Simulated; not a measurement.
Crystal: NaCrO2.

```
CELL_PARAMETERS angstrom
1.49906 0.86548 5.44216
-1.49906 0.86548 5.44216
0.00000 -1.73096 5.44216
ATOMIC_POSITIONS crystal
Na 0.50000 0.50000 0.50000
Cr 0.00000 0.00000 0.00000
O 0.26670 0.26670 0.26670
O 0.73330 0.73330 0.73330
```

The cell was built by a generator and isn't the measured one.

* Program: an electronic-structure code
* Task: relaxation of cell and atoms
* Functional: PBE
* Dispersion: D4
* Potentials or basis: built-in PAW
* Cutoff: 420 eV (not typed: the program's choice for these potentials)
* k mesh: 7 × 7 × 7
* Occupations: fermi-dirac, width 0.05 eV
* Spin: collinear spin, ferromagnetic start
* Starting moments: [0.0, 3.0, 0.0, 0.0] μB

At the start: volume 10.59 Å³/atom.

Question: Where does the relaxation end?

Answer: It ends after 7 steps and the volume is 10.31 Å³/atom (-2.7 %); space group R-3m (No. 166, to 0.05 Å); moment 3.00 μB per cell.

The path:
| step | energy change (eV) | largest force (eV/Å) | volume (Å³) |
| --- | --- | --- | --- |
| 1 | 0.0000 | 0.5333 | 42.36 |
| 2 | -0.0364 | 0.0952 | 41.83 |
| 3 | -0.0430 | 0.0219 | 41.35 |
| 4 | -0.0433 | 0.0061 | 41.29 |
| 5 | -0.0400 | 0.0069 | 41.29 |
| 6 | -0.0403 | 0.0001 | 41.22 |
| 7 | -0.0402 | 0.0001 | 41.22 |

Final structure:
```
CELL_PARAMETERS angstrom
1.50131 0.86678 5.27969
-1.50131 0.86678 5.27969
0.00000 -1.73357 5.27969
ATOMIC_POSITIONS crystal
Na 0.50000 0.50000 0.50000
Cr 0.00000 0.00000 0.00000
O 0.26770 0.26770 0.26770
O 0.73230 0.73230 0.73230
```

Caveat: the plane-wave basis is chosen anew once the cell has moved, so the energies of steps on either side of that aren't comparable; the pressure holds a Pulay correction of +0.6 GPa for the finite cutoff; a cell with one magnetic atom can't hold antiferromagnetic order, which such compounds often take.

Run time: the PBE+D4 cell relaxation behind this (4 atoms in its input) took 18 s of wall time on 2 threads of Arm Neoverse V2, with a peak memory of 0.38 GiB. Command: `dft run input.yaml --threads 2 --pin off --max-ram 5632MiB --backend cpu --events-out ev --progress --plain --runs-dir out`. The host was shared, so the time is rough. The program was a development build.
